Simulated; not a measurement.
# Does the structure type survive?

Theory: DFT PBE, scalar-relativistic, plane waves, PAW. All cells share a 420 eV cutoff and Γ-centred k meshes spaced at most 0.3 Å⁻¹ (0.19 for metals, 2π included).

Each formula is placed on the named type at a guessed volume, then cell and atoms relax at zero pressure without lowering the symmetry. Keeping the type says nothing about stability against other structures or lower symmetry. Neighbours of unlike kind are counted within 25 % of the shortest distance of their pair. The atoms listed around a site end at a clear gap in distance instead, so their number can differ.

Weakly bound directions are ill-defined at this level, which has no dispersion term. Spin–orbit coupling is left out.

Run without spin polarisation, though moments may exist and would change the cell: Sc2F3.

(1) Sc2F3 on the tetradymite type (R-3m, No. 166), with Sc for Bi, F for Te: does the type hold?

(2) Hg3Te2 on the anti-A-type sesquioxide type (P-3m1, No. 164), with Te for La, Hg for O: does the type hold?

(3) Does AgBr3 keep the TiAl3 (D0_22) type (I4/mmm, No. 139), with Ag for Ti, Br for Al?

(4) Does CaC keep the FeB type (Pnma, No. 62), with Ca for Fe, C for B?

Results:

(1) Yes: a = 3.392 Å, c = 23.111 Å. Around Sc lie 6 F at 2.25–2.32 Å; around F on Wyckoff site a (1 atom of the primitive cell) lie 6 Sc at 2.32 Å; F on Wyckoff site c (2 atoms of the primitive cell) is coordinated by 3 Sc at 2.25 Å.

(2) Only loosely: it keeps the symmetry, but the neighbours change from Hg 4.7 Te; Te 7 Hg to Hg 2.7 Te; Te 4 Hg. It has a = 4.749 Å, c = 9.358 Å. Hg on Wyckoff site a (1 atom of the primitive cell) has 6 Te at 3.81 Å (next Hg at 4.41 Å); Hg on Wyckoff site d (2 atoms of the primitive cell) is coordinated by 3 Te at 2.86 Å, 1 Te at 3.26 Å and 3 Hg at 3.67 Å; around Te lie 3 Hg at 2.86 Å and 1 Hg at 3.26 Å (next Hg at 3.81 Å).

(3) No. It keeps the space group, but the neighbours change from Ag 12 Br; Br 4 Ag to Ag 4 Br; Br 1.3 Ag, with a = 4.001 Å, c = 16.921 Å. Ag has 4 Br at 2.83 Å; around Br on Wyckoff site b (1 atom of the primitive cell) lie 4 Ag at 2.83 Å; Br on Wyckoff site d (2 atoms of the primitive cell) has 4 Br at 2.83 Å.

(4) No. It keeps the space group, but the neighbours change from Ca 7 C; C 7 Ca to Ca 6 C; C 6 Ca, with a = 6.577 Å, b = 2.762 Å, c = 7.010 Å. Around Ca lie 6 C at 2.55–2.71 Å and 2 Ca at 2.76 Å; C is coordinated by 2 C at 1.54 Å.

Cost: 4 runs of about 16 core-minutes in all, on Arm Neoverse V1, Intel Xeon Platinum 8488C (Sapphire Rapids) (shared hosts).